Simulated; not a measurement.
# BAs: a single-point run

Wanted: a converged single-point run for BAs, and a check of what comes out. The structure is shown as the input types it. The cell is built on a prototype (rocksalt) and needn't be the phase found in nature.

Program: an electronic-structure code. Level of theory: density functional or hybrid calculation with the settings of its input, plane waves (as first typed). These are calculated values, not measurements.

1 further run of the same task is left out (it didn't finish). Runs told in other sessions of the task aren't counted.

## 1. The structure to begin with

The structure is cubic, space group Fm-3m (No. 225). Conventional cell: a = 4.611 Å, b = 4.611 Å, c = 4.611 Å, α = 90.00°, β = 90.00°, γ = 90.00°. Around B (site symmetry m-3m) lie 6 As at 2.31 Å. Around As (site symmetry m-3m) lie 6 B at 2.31 Å.

Structure file:

```xyz
2
Lattice="0.0000 2.3053 2.3053 2.3053 0.0000 2.3053 2.3053 2.3053 0.0000" Properties=species:S:1:pos:R:3 pbc="T T T"
B     0.0000    0.0000    0.0000
As    2.3053    2.3053    2.3053
```

## 2. The run

Contents of input.yaml:

```yaml
crystal:
  lattice:
    - [0.0, 2.3052873177, 2.3052873177]
    - [2.3052873177, 0.0, 2.3052873177]
    - [2.3052873177, 2.3052873177, 0.0]
  atoms:
    - { symbol: B, position: [0.0, 0.0, 0.0] }
    - { symbol: As, position: [0.5, 0.5, 0.5] }
kpoints:
  mp_grid: { grid: [6, 6, 6] }
hamiltonian:
  xc: pbesol
scf:
  occupations: { method: fermi_dirac, width: 0.02 }
  n_extra_bands: 4
  max_iter: 74
output:
  forces: true
  stress: true
  eigenvalues: true
total_charge: 1
```

The run is started by

```sh
dft run input.yaml --threads 4 --pin off --max-ram 3686MiB --backend cpu --events-out ev --progress --plain --runs-dir out
```

Q: Will this input give a usable result? If not, why, and what should change?

The run converged and reported no error. Convergence says nothing about whether the input makes sense.

Look at the input: total_charge is 1. The typed charge changes the electron count, so this is no longer the system that was meant.

Run again and compare: delete total_charge (the default then holds).

Of two timed runs behind this (inputs of 2 atoms), the shorter needed 0.53 s of wall time and the longer 0.66 s, on 4 threads of Arm Neoverse N1. Of these: PBEsol single point, 0.53 s. The hosts were shared, so the times are rough. The program was a development build.
